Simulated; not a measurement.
input.yaml

```yaml
crystal:
  lattice:
    - [2.286848805, 0.0, 0.0]
    - [0.0, 2.286848805, 0.0]
    - [0.0, 0.0, 2.286848805]
  atoms:
    - { symbol: Co, position: [0.0, 0.0, 0.0], spin: 1.7 }
hamiltonian:
  xc: r2scan
  pseudopotentials:
    kind: paw
    paw:
      Co: "pseudopotentials/Co.paw"
basis:
  ecutwfc: 500
  fft_grid_basis: typed
kpoints:
  mp_grid: { grid: [14, 14, 14], shift: [0, 0, 0] }
magnetization:
  spin_polarized: true
scf:
  occupations: { method: fermi_dirac, width: 0.05 }
relax:
  max_steps: 60
  f_tol: 0.01
  cell: {}
```

Output

```
Engine: dft, x86_64-unknown-linux-gnu
Pseudopotentials: kind: paw
Pseudopotential: Co, paw, valence charge 17, recommended cutoff 500 eV (meta_gga) 
Functional definition: r2SCAN
  parameter k0 = 0.174
  parameter k1 = 0.065
  parameter a1 = 4.9479
  exchange = r2scan_x(k0 = k0, k1 = k1, a1 = a1)
  correlation = r2scan_c
Crystal: 1 atoms, lattice volume = 11.959 Å³
Basis set: ecut = 500 eV, 305 PW (Γ), exchange–correlation on 72×72×72 points (64 copies of the dense FFT grid, shifted against one another)
Bands: 14, of which v1, the nominal top of the filled ones, is band 9 counted from 1 (8 counted from 0)
Symmetry: 48 space group operations
Space group: Pm-3m (ITA 221), of the structure as read, at distance tolerance 2.3e-5 Å
Magnetic group: BNS 221.92 (UNI 1594), of the structure as read, at distance tolerance 2.3e-5 Å
k-points: 120 of 2744
Non-local potential: Co, projectors of the file, l = 0: 3, l = 1: 2, l = 2: 3, l = 3: 1
PAW form: soft (Blöchl's): semilocal exchange-correlation on the pseudo side does not see the compensation charge
PAW frozen core: Co, regenerated for the run's functional (the file was generated under x = pbe(κ = 0.804, μ = 0.2195149727645171), c = pbe(β = 0.06672455060314922))
PAW one-centre angular grid: Co, 590 points (default); XC on 160 Gauss nodes
Initial density: superposition of atomic densities (chi_scale 0.1, normalization cell)
Starting moments: Σ|m| = 1.7 μB on 1 of 1 site
Initial wavefunctions: pseudopotential atomic-orbital guess
Functional: x = r2scan, c = r2scan; τ floored in thin density (d = 2e-4 eV/Å³)
iter 1 solved again at ethr=2.62e-3 eV; its pass at ethr=3.10e-3 eV (dr2=4.45e-1 eV) is discarded
SCF iter   1: F=—  HF=-5129.769271 eV  |F-HF|=—  |Δ(HF+E_count)|=         —  Δρ=1.08e-1 (↑3.34e-2 ↓1.08e-1)  dr2=4.01e-1  dr2_τ=8.19e-3  dr2_m=5.38e-1  M=1.918 μB ∫|m|=1.955 μB  β_m=1.00  ethr=2.62e-3  ⟨swp⟩=2.5  Hψ=24005  notcnv=0
Mixer restart at iter 1: flushing history
SCF iter   2: F=—  HF=-5129.809906 eV  |F-HF|=—  |Δ(HF+E_count)|=   4.06e-2  Δρ=2.15e-2 (↑1.90e-2 ↓2.15e-2)  dr2=1.55e-2  dr2_τ=4.60e-3  dr2_m=2.95e-2  M=1.969 μB ∫|m|=2.050 μB  β_m=1.00  ethr=2.36e-3  ⟨swp⟩=3.0  Hψ=6635  notcnv=0  defer=17  κ⁻¹=1.0e0(r=1)
SCF iter   3: F=—  HF=-5130.463482 eV  |F-HF|=—  |Δ(HF+E_count)|=         —  Δρ=6.73e-2 (↑2.74e-2 ↓6.73e-2)  dr2=1.55e-1  dr2_τ=2.02e-3  dr2_m=2.18e-1  M=2.242 μB ∫|m|=2.361 μB  β_m=1.00  ethr=9.12e-5  ⟨swp⟩=2.6  Hψ=7811  notcnv=0  defer=123
...
SCF iter   7: F=—  HF=-5130.787560 eV  |F-HF|=—  |Δ(HF+E_count)|=  4.18e-10  Δρ=1.33e-7 (↑8.19e-8 ↓1.33e-7)  dr2=3.14e-12  dr2_τ=4.20e-14  dr2_m=3.12e-13  M=2.039 μB ∫|m|=2.185 μB  β_m=1.00  ethr=1.00e-12  ⟨swp⟩=2.3  Hψ=4893  notcnv=0  κ⁻¹=8.3e-7(r=6)
SCF iter   8: F=—  HF=-5130.787560 eV  |F-HF|=—  |Δ(HF+E_count)|=  6.28e-11  Δρ=4.48e-8 (↑3.45e-8 ↓4.48e-8)  dr2=2.99e-13  dr2_τ=4.97e-15  dr2_m=2.57e-14  M=2.039 μB ∫|m|=2.185 μB  β_m=1.00  ethr=1.00e-12  ⟨swp⟩=1.0  Hψ=3362  notcnv=0  κ⁻¹=2.9e-7(r=7)
SCF iter   9: F=-5130.787560 eV  HF=-5130.787560 eV  |F-HF|=2.73e-12  |Δ(HF+E_count)|=  1.00e-11  Δρ=1.56e-7 (↑4.95e-8 ↓1.56e-7)  dr2=3.31e-12  dr2_τ=8.33e-15  dr2_m=3.76e-13  M=2.039 μB ∫|m|=2.185 μB  ethr=1.00e-12  ⟨swp⟩=3.7  Hψ=12095  notcnv=0
SCF 7 converged in 9 iterations: F = -5130.787560 eV  dr2 = 3.31e-12
relax step   7: F+E_penalty+E_count = -5130.78756047 eV  Δ(F+E_penalty+E_count) = -5.017e-6 eV  max|allowed force component| = 0.000e0 eV/Å  Δτ_max = 0.0000 Å  P = +0.001 GPa  Ω = 12.600 Å³  stress off target by 1.24e-3 GPa  SCF on the basis re-selected at this cell (its energy is not comparable with the rows above)  (9 SCF iters)
basis re-selected at this cell: Δ(F+E_penalty+E_count) = -5.017e-6 eV, ΔP = +0.001 GPa vs the last step (what re-selecting the basis moved, of the pressure what is left beyond the Pulay correction that the steps carried, after the strain that the cell walked since its last selection, with what the two solves' SCF thresholds leave and, on support functions, any second-order correction that the steps lacked; it is no measure of the basis error at this ecutwfc). This SCF's stress stands 1.24e-3 GPa from its target on what of the cell is left free (relax.cell.stress_tol is 5.00e-2 GPa) and its largest allowed force component is 0.00e0 eV/Å (relax.f_tol is 1.00e-2 eV/Å): within both
SCF converged after 9 iterations
Stability not checked: this state was not tested for a lower state beside it, because the mixer in use, unlike msr1, does not test its closes by its own steps (another_mixer; see scf.mixing.algorithm and scf.lower_state_search)
Magnetization: 2.0394 μB (9.5197 up, 7.4803 down)
Absolute magnetization: 2.1852 μB (∫|ρ↑−ρ↓|, with the PAW one-centre terms)
Spin contamination: 0.0435 ħ² per cell (⟨S²⟩ above its minimum at these occupations)
Per-site moments (μB) at R_I (Å): [(2.0937465687400407, 0.9598838574926221)]
Free energy (F): -5130.787560 eV
Harris-Foulkes:  -5130.787560 eV  (|F-HF|=2.73e-12)
Internal energy: -5130.777821 eV  (E = F + TS)
E sigma→0 (E₀):  -5130.782691 eV
Entropy (-TS):   -0.009739 eV (-9.739 meV/atom)
Fermi energy:    16.108238 eV
--- Per-component energies (eV) ---
  E_band       = -320.819363
  E_kinetic    = 452.986669
  E_local      = -3138.227219  (includes V_loc(G=0)·N_el)
  E_nonlocal   = 459.521929
  E_hartree    = 1315.078316
  E_xc         = -156.434054
  E_vxc        = -228.201818  (∫ρ·V_xc dr)
  E_paw        = -1526.353866  (= ΣΔE_a)
  E_vpaw       = -511.719963  (= ΣTr[D̂ρ^β])
  E_aug_tail   = 0.000036  (compensation charges beyond the density's cutoff)
  E_vtau       = 14.664238  (kinetic-family band-sum trace: ∫τ·v_τ [+ j·A + Jᵃ·Aᵃ] dr)
  E_ewald      = -2537.054426
  E_core_change = -0.295206  (= ΣΔE_core)
  E_smearing   = -0.009739  (= −TS)
  E_closure    = 0.000000  (closes the sum)
  Σ components = -5130.787560   (vs F -5130.787560, Δ=0.00e0)
--- Forces (eV/Å), atoms counted from 1 ---
  atom   1  Co    -0.00000000     0.00000000     0.00000000
  max |Σ_I F_I| component: 2.77e-32 eV/Å
--- Stress (GPa, compression-positive) ---
        0.001240      -0.000000       0.000000
       -0.000000       0.001240       0.000000
        0.000000       0.000000       0.001240
  P = ⅓ Tr σ = 0.0012 GPa (0.012 kbar)
--- Relaxed structure (5 steps of the walk, 5 accepted, 2 SCFs on fresh bases) ---
  F+E_penalty+E_count = -5130.78756047 eV   max|allowed force component| = 0.000e0 eV/Å   (the final SCF, on the basis selected at the relaxed cell)
  cell:  # Å, volume = 12.6004 Å³
    - [2.3269911696790837, -5.296307347064899e-34, -6.419766481290786e-35]
    - [-5.296307347064899e-34, 2.3269911696790837, 9.62964972193618e-35]
    - [-2.5679065925163143e-34, 9.62964972193618e-35, 2.3269911696790837]
  atoms:
    - { symbol: Co, position: [0.0, 0.0, 0.0] }
```

Launched by

```sh
dft run input.yaml --threads 1 --pin off --max-ram 3584MiB --backend cpu --events-out ev --progress --plain --runs-dir out
```

On 1 thread of Intel(R) Xeon(R) Platinum 8259CL CPU @ 2.50GHz (Skylake/Cascade Lake) (shared host) this took about 76 s of wall time and 76 s of CPU time.
